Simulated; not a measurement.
Energy, volume and coordination in Ba₃As₂

All numbers below come from DFT PBE, scalar-relativistic, plane waves, PAW. All cells share a 420 eV cutoff and Γ-centred k meshes spaced at most about 0.3 Å⁻¹ (about 0.25 or finer for metals, 2π included). No spin polarisation.

These are static total energies at zero pressure. Rows are sorted by volume; energies count from the lowest form computed. Coordination counts As atoms around Ba (those within 1.25 times the shortest such distance or 1.15 times the sum of covalent radii; a plus sign parts nearer from farther groups; a slash parts the counts of unlike sites).

| row | form | source | atoms | coordination | V (Å³/atom) | gap on mesh (eV) | ΔE (meV/atom) |
| --- | --- | --- | --- | --- | --- | --- | --- |
| 1 | P4/mbm | invented | 10 | Ba 4/6 | 36.3 | 0 | ? |
| 2 | P-3m1 | invented | 5 | Ba 4+1/6 | 38.5 | 0.41 | 0 |
| 3 | anti-corundum type, R-3c | invented | 10 | Ba 4 | 44.3 | 0.69 | 5 |
| 4 | R32 | invented | 5 | Ba 4 | 44.6 | 0.50 | 112 |
| 5 | P6_3/mmc | invented | 10 | Ba 3/6 | 44.9 | 0 | 121 |

The cell of row 1:

```
Ba As
1.0
     9.09597    0.00000    0.00000
     0.00000    9.09597    0.00000
     0.00000    0.00000    4.38740
Ba As
6 4
Direct
  0.50000 0.50000 0.00000
  0.00000 0.00000 0.00000
  0.63394 0.13394 0.50000
  0.36606 0.86606 0.50000
  0.13394 0.36606 0.50000
  0.86606 0.63394 0.50000
  0.16963 0.66963 0.00000
  0.83037 0.33037 0.00000
  0.66963 0.83037 0.00000
  0.33037 0.16963 0.00000
```

Problem. Estimate the missing energy, and say where the row ranks.

Solution. 85 meV/atom, which puts it above row 3 and below row 4. Counting As atoms around Ba, row 1 has Ba 4/6 and the lowest form (row 2) has Ba 4+1/6.

An observed structure of this formula, if there is one, may be missing.

For metals, differences of a few meV/atom aren't resolved. Kohn–Sham gaps at this level usually fall short of measured ones. The zero gap of P6_3/mmc may come from the functional, which often closes small gaps. Cells relaxed within their symmetry can be saddle points. Some structure types and database cells were kept out of the candidates from the start, so a known form may be missing.
